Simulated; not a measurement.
# Dielectric response of CdF2 (110) films

Wanted: ε of fluorite CdF2 (110) by finite fields on slabs, and the band edges against the vacuum where run.

Program: an electronic-structure code. Level of theory: plane-wave DFT, PBEsol, built-in PAW. Values are calculated unless marked as measured.

Report form: inputs, costs, results and the conclusion, without the logs.

## (1) The system as given

The cell holds 12 atoms: 4 Cd and 8 F. Cell: a = 3.811 Å, b = 5.390 Å, c = 23.717 Å, α = 90.0°, β = 90.0°, γ = 90.0°. It derives from CdF2 (fluorite CdF2). Vacuum lies along c.

## (2) Relaxation, 12 atoms, units 4

The structure is relaxed first, because levels and dipoles at a surface follow the positions of the outer atoms.

Input file input.yaml:

```yaml
crystal:
  lattice:
    - [3.81130555, 0.0, 0.0]
    - [0.0, 5.39, 0.0]
    - [0.0, 0.0, 23.7169583259]
  atoms:
    - { symbol: Cd, position: [0.5, 0.5, 0.3794753052] }
    - { symbol: F, position: [0.0, 0.75, 0.3794753052] }
    - { symbol: F, position: [0.0, 0.25, 0.3794753052] }
    - { symbol: Cd, position: [0.0, 0.0, 0.4598251017] }
    - { symbol: F, position: [0.5, 0.25, 0.4598251017] }
    - { symbol: F, position: [0.5, 0.75, 0.4598251017] }
    - { symbol: Cd, position: [0.5, 0.5, 0.5401748983] }
    - { symbol: F, position: [0.0, 0.75, 0.5401748983] }
    - { symbol: F, position: [0.0, 0.25, 0.5401748983] }
    - { symbol: Cd, position: [0.0, 0.0, 0.6205246948] }
    - { symbol: F, position: [0.5, 0.25, 0.6205246948] }
    - { symbol: F, position: [0.5, 0.75, 0.6205246948] }
kpoints:
  mp_grid: { grid: [8, 6, 1] }
hamiltonian:
  xc: pbesol
scf:
  occupations: { method: fixed }
  convergence: { dr2_threshold: 1.0e-09 }
efield:
  axis: 3
  dipole_correction: true
  ramp_position: 0.97
  ramp_width: 0.06
relax:
  f_tol: 0.003
  max_steps: 100
output:
  eigenvalues: true
  write_potential: true
  write_density: true
  volumetric_format: npy
```

Run with:

```
dft run input.yaml --threads 4 --pin off --max-ram 12288MiB --backend cpu --events-out ev --progress --plain --runs-dir out
```

It took 2.4 min on 4 threads of Arm Neoverse V1, shared host; peak memory 1.4 GiB.

The steps of the relaxation:

| step | energy less that of the first step (eV) | largest force component (eV/Å) |
| --- | --- | --- |
| 1 | 0.0000 | 1.1861 |
| 2 | -0.3150 | 0.4089 |
| 3 | -0.3603 | 0.2497 |
| 4 | -0.3732 | 0.0368 |
| 5 | -0.3690 | 0.1027 |
| 6 | -0.3741 | 0.0019 |

Relaxation step 5 was tried and not accepted.

Forces are held to the 4 operations that the program found; a distortion that breaks them can't arise in this run.

The atoms that moved most (Å):

| atom | dx | dy | dz | length |
| --- | --- | --- | --- | --- |
| Cd10 | 0.000 | 0.000 | -0.189 | 0.189 |
| Cd1 | 0.000 | 0.000 | 0.189 | 0.189 |
| Cd7 | 0.000 | 0.000 | 0.129 | 0.129 |
| Cd4 | 0.000 | 0.000 | -0.129 | 0.129 |
| F11 | 0.000 | -0.076 | 0.035 | 0.084 |
| F12 | 0.000 | 0.076 | 0.035 | 0.084 |
| F3 | 0.000 | 0.076 | -0.035 | 0.084 |
| F2 | 0.000 | -0.076 | -0.035 | 0.084 |

This step gave:

```
gap on the k-mesh             : 2.901 eV
dipole along the normal       : -1.04e-7 e·Å
ionisation energy, upper face : 7.459 eV
electron affinity, upper face : 4.557 eV
```

Running mean over 1.906 Å of the planar mean; the ramp of the sawtooth is left out. Electron's electrostatic potential energy less the highest filled level against z:

z (Å), electron's electrostatic potential energy less the highest filled level (eV) and a bar from the least value:
```
      3.0       7.46 ##############################
      3.5       7.46 ##############################
      4.0       7.46 ##############################
      4.5       7.46 ##############################
      5.0       7.46 ##############################
      5.5       7.46 ##############################
      6.0       7.46 ##############################
      6.5       7.44 ##############################
      7.0       7.36 ##############################
      7.5       6.81 ############################
      8.0       4.59 ###################
      8.5       1.91 ##########
      9.0       0.38 ####
      9.5      -0.45 #
     10.0      -0.67 
     10.5      -0.58 
     11.0       0.04 ###
     11.5       0.41 ####
     12.0       0.44 ####
     12.5       0.29 ####
     13.0      -0.38 #
     13.5      -0.67 
     14.0      -0.58 
     14.5      -0.09 ##
     15.0       1.13 #######
     15.5       3.33 ###############
     16.0       6.06 #########################
     16.5       7.25 #############################
     17.0       7.42 ##############################
     17.5       7.45 ##############################
     18.0       7.46 ##############################
     18.5       7.46 ##############################
     19.0       7.46 ##############################
     19.5       7.46 ##############################
     20.0       7.46 ##############################
     20.5       7.46 ##############################
```

The relaxation took 6 steps and lowered the energy by 0.37 eV; the largest force on the free atoms ends at 0.0019 eV/Å.

The gap is 2.90 eV, with the valence edge 7.46 eV and the conduction edge 4.56 eV under the upper vacuum level.

## (3) Single point, 12 atoms, units 4, field 0.1 V/Å

A sawtooth potential applies the field, turning back in the middle of the vacuum. With the dipole correction the typed value is the field outside the slab. The induced dipole is small, so the SCF threshold is tight.

Input file input.yaml:

```yaml
crystal:
  lattice:
    - [3.81130555, 0.0, 0.0]
    - [0.0, 5.39, 0.0]
    - [0.0, 0.0, 23.7169583259]
  atoms:
    - { symbol: Cd, position: [0.5, 0.5, 0.3874587112] }
    - { symbol: F, position: [0.0, 0.7359265445, 0.3780006337] }
    - { symbol: F, position: [0.0, 0.2640734555, 0.3780006337] }
    - { symbol: Cd, position: [0.0, 0.0, 0.4543730929] }
    - { symbol: F, position: [0.5, 0.2454327991, 0.4619656269] }
    - { symbol: F, position: [0.5, 0.7545672009, 0.4619656269] }
    - { symbol: Cd, position: [0.5, 0.5, 0.5456269092] }
    - { symbol: F, position: [0.0, 0.7454328019, 0.5380343711] }
    - { symbol: F, position: [0.0, 0.2545671981, 0.5380343711] }
    - { symbol: Cd, position: [0.0, 0.0, 0.6125412884] }
    - { symbol: F, position: [0.5, 0.2359265413, 0.6219993674] }
    - { symbol: F, position: [0.5, 0.7640734587, 0.6219993674] }
kpoints:
  mp_grid: { grid: [8, 6, 1] }
hamiltonian:
  xc: pbesol
scf:
  occupations: { method: fixed }
  convergence: { dr2_threshold: 1.0e-10 }
efield:
  axis: 3
  dipole_correction: true
  ramp_position: 0.9558
  ramp_width: 0.0885
  amplitude: 0.1
output:
  write_potential: true
  write_density: true
  volumetric_format: npy
```

It took 30 s on 4 threads; peak memory 1.5 GiB.

Numbers from this step:

* gap on the k-mesh: 2.800 eV
* dipole along the normal: 0.05882 e·Å

The dipole is 0.0588 e·Å, and the gap on the mesh 2.800 eV.

## (4) Atoms held, 12 atoms, units 4, field -0.1 V/Å

Changes to input.yaml since step 3:

```diff
@@ -30,3 +30,3 @@
   ramp_width: 0.0885
-  amplitude: 0.1
+  amplitude: -0.1
 output:
```

The job ended after 30 s (4 threads; peak memory 1.5 GiB).

The dipole is -0.0588 e·Å, and the gap on the mesh 2.801 eV.

## (5) Response with the atoms held, 12 atoms, units 4

This step: plane-wave DFT, PBEsol, built-in PAW; response to a field along the normal, atoms held.

The two fields give this film's response with the atoms held: the electronic part.

This step gave:

- equivalent conductor thickness p/(ε₀AE): 5.181 Å
- distance between the outer atoms: 5.787 Å
- thickness: 7.623 Å

Local field over the applied field, running mean. From the potentials at -0.1 and 0.1 V/Å; running mean over 1.906 Å, taken twice. Local field over applied field against z:

z (Å), local field over applied field and a bar from the least value:
```
     4.00      1.000 ##############################
     4.45      1.000 ##############################
     4.89      0.999 ##############################
     5.34      0.998 ##############################
     5.63      0.995 ##############################
     6.08      0.986 #############################
     6.52      0.962 ############################
     6.97      0.909 ##########################
     7.41      0.822 ######################
     7.86      0.706 #################
     8.30      0.578 ###########
     8.75      0.465 ######
     9.04      0.407 ###
     9.49      0.352 #
     9.93      0.331 
    10.38      0.330 
    10.82      0.338 
    11.27      0.347 #
    11.71      0.352 #
    12.01      0.352 #
    12.45      0.347 #
    12.90      0.338 
    13.34      0.330 
    13.79      0.331 
    14.23      0.352 #
    14.67      0.407 ###
    14.97      0.465 ######
    15.42      0.578 ###########
    15.86      0.706 #################
    16.31      0.822 ######################
    16.75      0.909 ##########################
    17.19      0.962 ############################
    17.64      0.986 #############################
    18.08      0.995 ##############################
    18.38      0.998 ##############################
    18.83      0.999 ##############################
    19.27      1.000 ##############################
    19.71      1.000 ##############################
```

Electrons, planar mean, per unit field. The induced electron density by z:

| z (Å) | induced electron density (e/Å³ per V/Å) |
| --- | --- |
| 4.5 | 5.4e-7 |
| 5.0 | 2.2e-6 |
| 5.5 | 8.4e-6 |
| 6.0 | 3.2e-5 |
| 6.5 | 1.2e-4 |
| 7.0 | 3.9e-4 |
| 7.5 | 0.00122 |
| 8.0 | 0.00296 |
| 8.5 | 0.00308 |
| 9.0 | 5.8e-4 |
| 9.5 | -0.00136 |
| 10.0 | 5.6e-5 |
| 10.5 | 0.00105 |
| 11.0 | -2.6e-4 |
| 11.5 | -0.00162 |
| 12.0 | 9.0e-4 |
| 12.5 | 6.8e-4 |
| 13.0 | 2.1e-4 |
| 13.5 | -0.00126 |
| 14.0 | 0.00139 |
| 14.5 | -4.3e-4 |
| 15.0 | -0.00118 |
| 15.5 | -0.00363 |
| 16.0 | -0.00187 |
| 16.5 | -6.5e-4 |
| 17.0 | -2.0e-4 |
| 17.5 | -5.6e-5 |
| 18.0 | -1.5e-5 |
| 18.5 | -3.9e-6 |
| 19.0 | -9.4e-7 |
| 19.5 | -2.3e-7 |

By hand: between -0.1 and 0.1 V/Å the dipole changes by 0.1176 e·Å, a slope of 0.5882 e·Å²/V. A perfect conductor of thickness t has p = ε₀AEt, so t = 180.95 × 0.5882 / 20.543 = 5.18 Å (e/ε₀ = 180.95 V·Å, A in Å²).

The induced dipole is that of a conductor 5.18 Å thick.

## (6) Relaxing in the field, 12 atoms, field 0.05 V/Å

This step: plane-wave DFT, PBEsol, built-in PAW.

Now the atoms may follow the field. A weak field makes forces of meV/Å to tens of meV/Å, so the force tolerance is set well below the usual one.

Changes to input.yaml since step 4:

```diff
@@ -28,5 +28,8 @@
   dipole_correction: true
-  ramp_position: 0.9558
-  ramp_width: 0.0885
-  amplitude: -0.1
+  ramp_position: 0.97
+  ramp_width: 0.06
+  amplitude: 0.05
+relax:
+  f_tol: 0.0006
+  max_steps: 70
 output:
```

The job ended after 67 s (4 threads; peak memory 1.3 GiB; 4.4 min of CPU time).

No atom moved by 0.005 Å in the relaxation.

This step gave:

```
gap on the k-mesh       : 2.889 eV
dipole along the normal : 0.04001 e·Å
```

The relaxation took 4 steps and lowered the energy by 2.7e-4 eV; the largest force on the free atoms ends at 3.8e-4 eV/Å.

The dipole is 0.0400 e·Å, and the gap on the mesh 2.889 eV.

## (7) Relaxing in the field, 12 atoms, field -0.05 V/Å

The opposite sign, again from the field-free geometry; the difference of the two cancels what relaxes without a field.

Changes to input.yaml since step 6:

```diff
@@ -30,3 +30,3 @@
   ramp_width: 0.06
-  amplitude: 0.05
+  amplitude: -0.05
 relax:
```

Elapsed: 66 s, on 4 threads; peak memory 1.3 GiB.

No atom moved by 0.005 Å in the relaxation.

The relaxation took 4 steps and lowered the energy by 2.7e-4 eV; the largest force on the free atoms ends at 3.8e-4 eV/Å.

The dipole is -0.0400 e·Å, and the gap on the mesh 2.889 eV.

## (8) Response with the atoms relaxed, 12 atoms, units 4

This step: plane-wave DFT, PBEsol, built-in PAW; response to a field along the normal, atoms relaxed.

The two relaxed runs give the static response.

This step gave:

| Property | Result |
| --- | --- |
| equivalent conductor thickness p/(ε₀AE) | 7.049 Å |

Local field over the applied field, running mean. From the potentials at -0.05 and 0.05 V/Å; running mean over 1.906 Å, taken twice. The local field over applied field by z:

| z (Å) | local field over applied field |
| --- | --- |
| 4.5 | 1.000 |
| 5.0 | 0.999 |
| 5.5 | 0.997 |
| 6.0 | 0.989 |
| 6.5 | 0.959 |
| 7.0 | 0.868 |
| 7.5 | 0.759 |
| 8.0 | 0.583 |
| 8.5 | 0.384 |
| 9.0 | 0.221 |
| 9.5 | 0.0474 |
| 10.0 | -0.00191 |
| 10.5 | 0.0287 |
| 11.0 | 0.0989 |
| 11.5 | 0.189 |
| 12.0 | 0.211 |
| 12.5 | 0.141 |
| 13.0 | 0.0520 |
| 13.5 | 0.0105 |
| 14.0 | 0.00613 |
| 14.5 | 0.142 |
| 15.0 | 0.317 |
| 15.5 | 0.487 |
| 16.0 | 0.696 |
| 16.5 | 0.824 |
| 17.0 | 0.923 |
| 17.5 | 0.983 |
| 18.0 | 0.995 |
| 18.5 | 0.999 |
| 19.0 | 1.000 |
| 19.5 | 1.000 |

The induced dipole is that of a conductor 7.05 Å thick.

## (9) Relaxing the slab, 18 atoms, units 6

This step: plane-wave DFT, PBEsol, built-in PAW.

System of this step: CdF2 (110), 6 units. The cell holds 18 atoms: 6 Cd and 12 F. Cell: a = 3.811 Å, b = 5.390 Å, c = 27.528 Å, α = 90.0°, β = 90.0°, γ = 90.0°. It derives from CdF2 (fluorite CdF2). Vacuum lies along c.

The next thickness, treated alike, so that differences show the interior and the faces cancel.

Input file input.yaml:

```yaml
crystal:
  lattice:
    - [3.81130555, 0.0, 0.0]
    - [0.0, 5.39, 0.0]
    - [0.0, 0.0, 27.5282638765]
  atoms:
    - { symbol: Cd, position: [0.5, 0.5, 0.3269367091] }
    - { symbol: F, position: [0.0, 0.75, 0.3269367091] }
    - { symbol: F, position: [0.0, 0.25, 0.3269367091] }
    - { symbol: Cd, position: [0.0, 0.0, 0.3961620255] }
    - { symbol: F, position: [0.5, 0.25, 0.3961620255] }
    - { symbol: F, position: [0.5, 0.75, 0.3961620255] }
    - { symbol: Cd, position: [0.5, 0.5, 0.4653873418] }
    - { symbol: F, position: [0.0, 0.75, 0.4653873418] }
    - { symbol: F, position: [0.0, 0.25, 0.4653873418] }
    - { symbol: Cd, position: [0.0, 0.0, 0.5346126582] }
    - { symbol: F, position: [0.5, 0.25, 0.5346126582] }
    - { symbol: F, position: [0.5, 0.75, 0.5346126582] }
    - { symbol: Cd, position: [0.5, 0.5, 0.6038379745] }
    - { symbol: F, position: [0.0, 0.75, 0.6038379745] }
    - { symbol: F, position: [0.0, 0.25, 0.6038379745] }
    - { symbol: Cd, position: [0.0, 0.0, 0.6730632909] }
    - { symbol: F, position: [0.5, 0.25, 0.6730632909] }
    - { symbol: F, position: [0.5, 0.75, 0.6730632909] }
kpoints:
  mp_grid: { grid: [8, 6, 1] }
hamiltonian:
  xc: pbesol
scf:
  occupations: { method: fixed }
  convergence: { dr2_threshold: 1.0e-09 }
efield:
  axis: 3
  dipole_correction: true
  ramp_position: 0.97
  ramp_width: 0.06
relax:
  f_tol: 0.003
  max_steps: 100
output:
  eigenvalues: true
  write_potential: true
  write_density: true
  volumetric_format: npy
  elf: true
```

Wall time 5 min (4 threads); peak memory 2.1 GiB; 20 min of CPU time.

Step by step:

| step | energy less that of the first step (eV) | largest force component (eV/Å) |
| --- | --- | --- |
| 1 | 0.0000 | 1.1845 |
| 2 | -0.2877 | 0.2503 |
| 3 | -0.3302 | 0.1568 |
| 4 | -0.3390 | 0.0412 |
| 5 | -0.3394 | 0.0081 |
| 6 | -0.3395 | 0.0005 |

Forces are held to the 4 operations that the program found; a distortion that breaks them can't arise in this run.

The atoms that moved most (Å):

| atom | dx | dy | dz | length |
| --- | --- | --- | --- | --- |
| Cd16 | 0.000 | 0.000 | -0.175 | 0.175 |
| Cd1 | 0.000 | 0.000 | 0.175 | 0.175 |
| Cd13 | 0.000 | 0.000 | 0.092 | 0.092 |
| Cd4 | 0.000 | 0.000 | -0.092 | 0.092 |
| F17 | 0.000 | -0.074 | 0.024 | 0.078 |
| F18 | 0.000 | 0.074 | 0.024 | 0.078 |
| F2 | 0.000 | -0.074 | -0.024 | 0.078 |
| F3 | 0.000 | 0.074 | -0.024 | 0.078 |

Final coordinates:

```cif
data_structure
_symmetry_space_group_name_H-M 'P 1'
_symmetry_Int_Tables_number 1
_cell_length_a 3.8113
_cell_length_b 5.3900
_cell_length_c 27.5283
_cell_angle_alpha 90.000
_cell_angle_beta 90.000
_cell_angle_gamma 90.000
_cell_volume 565.51
loop_
_atom_site_label
_atom_site_type_symbol
_atom_site_fract_x
_atom_site_fract_y
_atom_site_fract_z
_atom_site_occupancy
Cd1 Cd 0.50000 0.50000 0.33331 1
F2 F 0.00000 0.73626 0.32607 1
F3 F 0.00000 0.26374 0.32607 1
Cd4 Cd 0.00000 0.00000 0.39283 1
F5 F 0.50000 0.24568 0.39776 1
F6 F 0.50000 0.75432 0.39776 1
Cd7 Cd 0.50000 0.50000 0.46737 1
F8 F 0.00000 0.74965 0.46471 1
F9 F 0.00000 0.25035 0.46471 1
Cd10 Cd 0.00000 0.00000 0.53263 1
F11 F 0.50000 0.24965 0.53529 1
F12 F 0.50000 0.75035 0.53529 1
Cd13 Cd 0.50000 0.50000 0.60717 1
F14 F 0.00000 0.74568 0.60224 1
F15 F 0.00000 0.25432 0.60224 1
Cd16 Cd 0.00000 0.00000 0.66669 1
F17 F 0.50000 0.23626 0.67393 1
F18 F 0.50000 0.76374 0.67393 1
```

The relaxation took 6 steps and lowered the energy by 0.34 eV; the largest force on the free atoms ends at 5.4e-4 eV/Å.

The gap is 2.82 eV, with the valence edge 7.39 eV and the conduction edge 4.57 eV under the upper vacuum level.

## (10) Single point, 18 atoms, units 6, field 0.1 V/Å

Input file input.yaml:

```yaml
crystal:
  lattice:
    - [3.81130555, 0.0, 0.0]
    - [0.0, 5.39, 0.0]
    - [0.0, 0.0, 27.5282638765]
  atoms:
    - { symbol: Cd, position: [0.5, 0.5, 0.3333067025] }
    - { symbol: F, position: [0.0, 0.7362566664, 0.326066708] }
    - { symbol: F, position: [0.0, 0.2637433336, 0.326066708] }
    - { symbol: Cd, position: [0.0, 0.0, 0.3928268498] }
    - { symbol: F, position: [0.5, 0.2456757321, 0.3977587473] }
    - { symbol: F, position: [0.5, 0.7543242679, 0.3977587473] }
    - { symbol: Cd, position: [0.5, 0.5, 0.467371724] }
    - { symbol: F, position: [0.0, 0.7496517698, 0.4647127182] }
    - { symbol: F, position: [0.0, 0.2503482302, 0.4647127182] }
    - { symbol: Cd, position: [0.0, 0.0, 0.5326282769] }
    - { symbol: F, position: [0.5, 0.2496517698, 0.5352872817] }
    - { symbol: F, position: [0.5, 0.7503482302, 0.5352872817] }
    - { symbol: Cd, position: [0.5, 0.5, 0.6071731508] }
    - { symbol: F, position: [0.0, 0.745675731, 0.6022412525] }
    - { symbol: F, position: [0.0, 0.254324269, 0.6022412525] }
    - { symbol: Cd, position: [0.0, 0.0, 0.6666932967] }
    - { symbol: F, position: [0.5, 0.2362566645, 0.6739332919] }
    - { symbol: F, position: [0.5, 0.7637433355, 0.6739332919] }
kpoints:
  mp_grid: { grid: [8, 6, 1] }
hamiltonian:
  xc: pbesol
scf:
  occupations: { method: fixed }
  convergence: { dr2_threshold: 1.0e-10 }
efield:
  axis: 3
  dipole_correction: true
  ramp_position: 0.9624
  ramp_width: 0.0752
  amplitude: 0.1
output:
  write_potential: true
  write_density: true
  volumetric_format: npy
```

Elapsed: 66 s, on 4 threads; peak memory 2.4 GiB; 4.4 min of CPU time.

The dipole is 0.0873 e·Å, and the gap on the mesh 2.636 eV.

## (11) Atoms held, 18 atoms, units 6, field -0.1 V/Å

Changes to input.yaml since step 10:

```diff
@@ -36,3 +36,3 @@
   ramp_width: 0.0752
-  amplitude: 0.1
+  amplitude: -0.1
 output:
```

Wall time 67 s (4 threads); peak memory 2.4 GiB.

The dipole is -0.0873 e·Å, and the gap on the mesh 2.636 eV.

## (12) Response with the atoms held, 18 atoms, units 6

This step: plane-wave DFT, PBEsol, built-in PAW; response to a field along the normal, atoms held.

Local field over the applied field, running mean. From the potentials at -0.1 and 0.1 V/Å; running mean over 1.906 Å, taken twice. Local field over applied field against z:

| z (Å) | local field over applied field |
| --- | --- |
| 5 | 0.999 |
| 6 | 0.988 |
| 7 | 0.903 |
| 8 | 0.662 |
| 9 | 0.414 |
| 10 | 0.332 |
| 11 | 0.341 |
| 12 | 0.348 |
| 13 | 0.342 |
| 14 | 0.339 |
| 15 | 0.345 |
| 16 | 0.347 |
| 17 | 0.334 |
| 18 | 0.350 |
| 19 | 0.515 |
| 20 | 0.792 |
| 21 | 0.960 |
| 22 | 0.996 |
| 23 | 1.000 |

The induced dipole is that of a conductor 7.69 Å thick.

(Continued in part 2 of 2.)

[Long decimals in the printed logs are rounded to 6 places.]

[Logs are printed without paths, hosts, clocks, repeated set-up lines and the standing remarks that a program may print on its own settings, such as how far it seeks lower states.]

[Hosts, paths, dates, database ids (printed as entryN), source tags and the programs' standing remarks are cut or masked in the printed files.]

[Maps of the electrostatic potential energy from the program leave out the sawtooth potential of an applied field or a dipole correction, so their vacuum need not be flat; planar profiles and work functions include it.]
